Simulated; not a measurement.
Level of theory: DFT PBE, scalar-relativistic, plane waves, PAW. Settings: cutoff 420 eV, Γ-centred meshes spaced at most about 0.3 Å⁻¹, and about 0.25 Å⁻¹ or finer for metals (2π included), Gaussian smearing. No spin polarisation.

Each guess is relaxed in cell and atoms at zero pressure, on a coarse mesh first where it starts far from rest and then on a converged one. The steps can't lower the symmetry of the start, but it can rise. Energies are static (0 K, no zero-point motion).

Two unrelaxed guesses for HfTe2W2:

A.

Space group I4/mmm (No. 139). a = 4.655 Å, b = 4.655 Å, c = 10.830 Å, α = 90.00°, β = 90.00°, γ = 90.00°
```
atom  site  symmetry       x       y       z
  Hf    2a     4/mmm  0.0000  0.0000  0.0000
  Te    4d      -4m2  0.0000  0.5000  0.2500
   W    4e       4mm  0.5000  0.5000  0.1153
```

B.

Space group P-3m1 (No. 164). a = 4.139 Å, b = 4.139 Å, c = 8.179 Å, α = 90.00°, β = 90.00°, γ = 120.00°
```json
{"atom": "Hf", "site": "1b", "symmetry": "-3m.", "x": "0.0000", "y": "0.0000", "z": "0.5000"}
{"atom": "Te", "site": "2c", "symmetry": "3m.", "x": "0.0000", "y": "0.0000", "z": "0.8453"}
{"atom": "W", "site": "2d", "symmetry": "3m.", "x": "0.3333", "y": "0.6667", "z": "0.3421"}
```

Question: Which guess leads to the lower structure, and by how much?

Answer: B ends lower, by 0.47 eV/atom. A: I4/mmm at 23.5 Å³/atom → I4/mmm at 22.6 Å³/atom; B: P-3m1 at 24.3 Å³/atom → P-3m1 at 25.0 Å³/atom. Counting Te atoms around Hf and W (those within 1.25 times the shortest such distance or 1.15 times the sum of covalent radii; the shortest distance is added where it is long for a bond), the end of A has Hf 8, W 4 and the end of B has Hf 2 from 4.2 Å, W 3. End of A. Conventional cell: a = 4.886 Å, c = 9.448 Å. Hf has 8 Te at 3.40 Å and 10 W at 3.54–3.65 Å; Te has 4 W at 2.71 Å and 4 Hf at 3.40 Å; around W lie 1 W at 2.36 Å, 4 Te at 2.71 Å and 5 Hf at 3.54–3.65 Å. End of B. Conventional cell: a = 3.280 Å, c = 13.439 Å. Hf has 6 W at 2.97 Å and 6 Hf at 3.28 Å; Te is surrounded by 3 W at 2.73 Å and 6 Te at 3.28 Å; W has 3 Te at 2.73 Å, 3 Hf at 2.97 Å and 6 W at 3.28 Å.

Ends held by symmetry can be saddle points. Even the lowest of the cells shown lies +0.27 eV/atom against the elements. Weakly bound directions are ill-defined at this level, which has no dispersion term (P-3m1), and this can change margins and order among such cells. These runs have no spin–orbit coupling, which can matter for Hf, Te and W.

Some candidate types were left out of the draw beforehand, so a known form may be missing.
